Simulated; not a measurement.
## perovskite-structured BaPaO3

Level of theory: DFT, PBE+U (U_eff = 3 eV on Pa 5f), scalar-relativistic, collinear spin; plane waves to 420 eV with PAW datasets, 4×4×4 k-mesh, Gaussian smearing of 0.05 eV; PAW files: the program's generated set soft_2.

```cif
data_structure
_symmetry_space_group_name_H-M 'P 1'
_symmetry_Int_Tables_number 1
_cell_length_a 4.5403
_cell_length_b 4.5403
_cell_length_c 4.5403
_cell_angle_alpha 90.000
_cell_angle_beta 90.000
_cell_angle_gamma 90.000
_cell_volume 93.59
loop_
_atom_site_label
_atom_site_type_symbol
_atom_site_fract_x
_atom_site_fract_y
_atom_site_fract_z
_atom_site_occupancy
Ba1 Ba 0.00000 0.00000 0.00000 1
Pa1 Pa 0.50000 0.50000 0.50000 1
O1 O 0.00000 0.50000 0.50000 1
O2 O 0.50000 0.50000 0.00000 1
O3 O 0.50000 0.00000 0.50000 1
```

The start was a prototype's sites filled with these elements, not a measured cell. The ideal cubic cell shuts out tilts of the octahedra, which such structures often take.

Cell and atoms are those of this level's equilibrium.

```
Space group                                  : Pm-3m (No. 221)
Volume                                       : 18.72 Å³/atom
Band gap                                     : 1.49 eV
Smallest direct gap                          : 1.49 eV (over both spins)
Magnetic state                               : ferromagnetic (the only order tried)
Site spin moments                            : Pa 0.75 μB
Spin moment of the cell                      : 1.00 μB
Bader charges                                : Ba 1.54; Pa 2.56; O -1.37 e
f electrons (orthogonalised atomic orbitals) : Pa 1.82
Bulk modulus (Birch–Murnaghan)               : 114 GPa
Pressure derivative B0′                      : 4.0
Shear modulus (Hill)                         : 53 GPa
Young's modulus                              : 139 GPa
Poisson's ratio                              : 0.30
Elastically stable                           : yes
```

Shannon's ionic radii give a check on the bond lengths: Ba²⁺ with 12 neighbours 1.61 Å + O²⁻ 1.40 Å = 3.01 Å against a computed mean of 3.21 Å; Pa⁴⁺ with 6 neighbours 0.90 Å + O²⁻ 1.40 Å = 2.30 Å against a computed mean of 2.27 Å. The largest miss is 7 %; bonds longer than the sum point to crowding of the anions, a structure that doesn't suit these ions, or a functional that overestimates volumes.

Bader charges against formal ones: Ba +1.54 (+2), Pa +2.56 (+4), O −1.37 (−2). The cations give up 68 % of the formal charge; Bader charges stay under formal ones because the anions' density reaches into the cations' basins.

With a Hubbard U or exact exchange the result depends on the state in which the open shell ends, and a lower one can't be excluded. For elements this heavy, spin–orbit coupling would shift levels and gaps; it isn't included here. Site moments are of spin, integrated over atomic spheres. Only parallel moments were tried, so the real magnetic order may be another.

Timing: 9 of the runs behind this (inputs of 5 atoms) took 11 to 37 s of wall time each (median 12 s), on 4 threads (processor not recorded). Among them: PBE+U single point (7 runs), 11 to 13 s each; PBE+U elastic-constant run, 29 s. Launch command: `dft run input.yaml --threads 4 --pin off --max-ram 6144MiB --backend cpu --events-out ev --progress --plain --runs-dir out`. The times give a sense of scale, and aren't a controlled comparison. The program was a development build.
